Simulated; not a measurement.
zincblende-structured LaAs

Level of theory: DFT, PBE, scalar-relativistic, no spin polarisation; plane waves to 420 eV with PAW datasets, Γ-centred 10×10×10 mesh, 0.05 eV Gaussian smearing; PAW files: the program's generated set soft_2.

```
CELL_PARAMETERS angstrom
0.00000 3.40417 3.40417
3.40417 0.00000 3.40417
3.40417 3.40417 0.00000
ATOMIC_POSITIONS crystal
La 0.00000 0.00000 0.00000
As 0.25000 0.25000 0.25000
```

The start was a prototype's sites filled with these elements. The Crystallography Open Database lists the compound in space group Fm-3m (rock salt), so this is a trial structure.

Question: Which orbitals make up the states within about 0.6 eV of each band edge?

Answer: Valence edge: As 4p 71 %, La 5d 21 %. Conduction edge: La 5d 67 %, La 4f 22 %. Shares are among the projected shells; the gap is 1.45 eV.

Density of states (tetrahedra, averaged over 0.4 eV; states/eV per cell of 2 atoms; energy in eV from the Fermi level):

```tsv
E (eV)	DOS
-2.85	0.0
-2.45	1.2
-2.05	3.7
-1.65	4.9
-1.25	3.6
-0.85	1.7
-0.45	0.0
-0.05	0.0
0.35	0.0
0.75	1.5
1.15	2.3
1.55	10.0
1.95	24.6
2.35	3.8
2.75	3.4
3.15	3.3
3.55	1.0
```

Formal charges La³⁺, As³⁻ balance and leave closed shells on every ion, so a band insulator is expected, and the gap is 1.45 eV.

The valence edge mixes anion p with metal states, so the bond is partly covalent and the gap isn't a plain transfer from As to La.

Semilocal functionals underestimate band gaps, commonly by a third or more. These numbers lack spin–orbit coupling.

Time and hardware: the PBE single point behind this (2 atoms in its input) took 20 s on 2 threads of Arm Neoverse V2, with a peak memory of 0.43 GiB. Command: `dft run input.yaml --threads 2 --pin off --max-ram 2662MiB --backend cpu --events-out ev --progress --plain --runs-dir out`. The host was shared, and the program was a development build.
